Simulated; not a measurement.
An ordered 4-atom cell of Sr2TeS on the rocksalt lattice (P4/mmm), relaxed with r2SCAN. The symmetry is P4/mmm (No. 123, tetragonal); conventional cell a = 4.533 Å, c = 6.414 Å, 32.95 Å³ an atom. S is surrounded by 6 Sr at 3.21 Å; Sr is surrounded by 4 Te at 3.21 Å and 2 S at 3.21 Å; Te is surrounded by 6 Sr at 3.21 Å; Sr is surrounded by 4 S at 3.21 Å and 2 Te at 3.21 Å.

The axes x, y and z are those of this cell:
```
CELL_PARAMETERS angstrom
4.53336 0.00000 0.00000
0.00000 4.53336 0.00000
0.00000 0.00000 6.41372
ATOMIC_POSITIONS crystal
S 0.00000 0.00000 0.00000
Sr 0.00000 0.00000 0.50000
Te 0.50000 0.50000 0.50000
Sr 0.50000 0.50000 0.00000
```

Unstrained: With PBE the gap is 1.967 eV and direct, at Γ. With r2SCAN the gap is 2.376 eV and direct, at Γ. With HSE06 the gap is 2.770 eV and direct, at Γ. Meshes: PBE 6×6×4, r2SCAN 6×6×4, HSE06 4×4×4. Strains are changes of length per length, and xy shears are angles. After each strain the atoms were relaxed again with r2SCAN within the symmetry that the strain leaves, so tilts or polar shifts that break it weren't tested; points keep the names that they have in the unstrained zone. These are computed values for a spin-unpolarised cell that may be hypothetical; none is a measurement.

(1) Estimate what isotropic +3.72 % on every length does to the gap.

(2) Apply xy shear, engineering strain (angle) -2.0 %. How far does the gap move, against the unstrained cell?

Results:

(1) PBE: the gap goes from 1.967 to 2.183 eV (+0.216 eV); with r2SCAN the top three valence levels at Γ, grouped 2+1 from the top over 49 meV, become 2+1 over 16 meV. r2SCAN: the gap goes from 2.376 to 2.593 eV (+0.217 eV). HSE06: the gap goes from 2.770 to 3.003 eV (+0.233 eV). The r2SCAN energy rises by 46.9 meV an atom.

(2) PBE: the gap goes from 1.967 to 1.953 eV (-0.014 eV); with r2SCAN the top three valence levels at Γ, grouped 2+1 from the top over 49 meV, become 1+1+1 over 66 meV. r2SCAN: the gap goes from 2.376 to 2.361 eV (-0.015 eV). The r2SCAN energy rises by 1.7 meV an atom.

No spin-orbit coupling is included; it can move band edges with weight on the heavy atoms by tenths of an eV.

The meshes of the hybrids are coarse, so their gaps aren't converged to the digits shown.

The splittings at Γ are without spin-orbit coupling, which regroups them where it is of like size or larger.

Wall-clock times with 4 atoms in the input: PBE single point (2 runs), 4.8 to 6.1 s each on 4 threads; r2SCAN single point (3 runs), 10 to 22 s each on 2 to 4 threads; PBE band structure, 14 s on 2 threads; PBE relaxation, 22 s on 2 threads; r2SCAN relaxation, 52 s on 2 threads; HSE06 single point (2 runs), 2.7 to 3.4 min each on 2 to 4 threads. They ran on Arm Neoverse N1 (where recorded). Launch command of the longest: `dft run input.yaml --threads 2 --pin off --max-ram 2211MiB --backend cpu --events-out ev --progress --plain --runs-dir out`. The times give a sense of scale, and aren't a controlled comparison. Some hosts were shared, so the times are rough. The program was a development build.
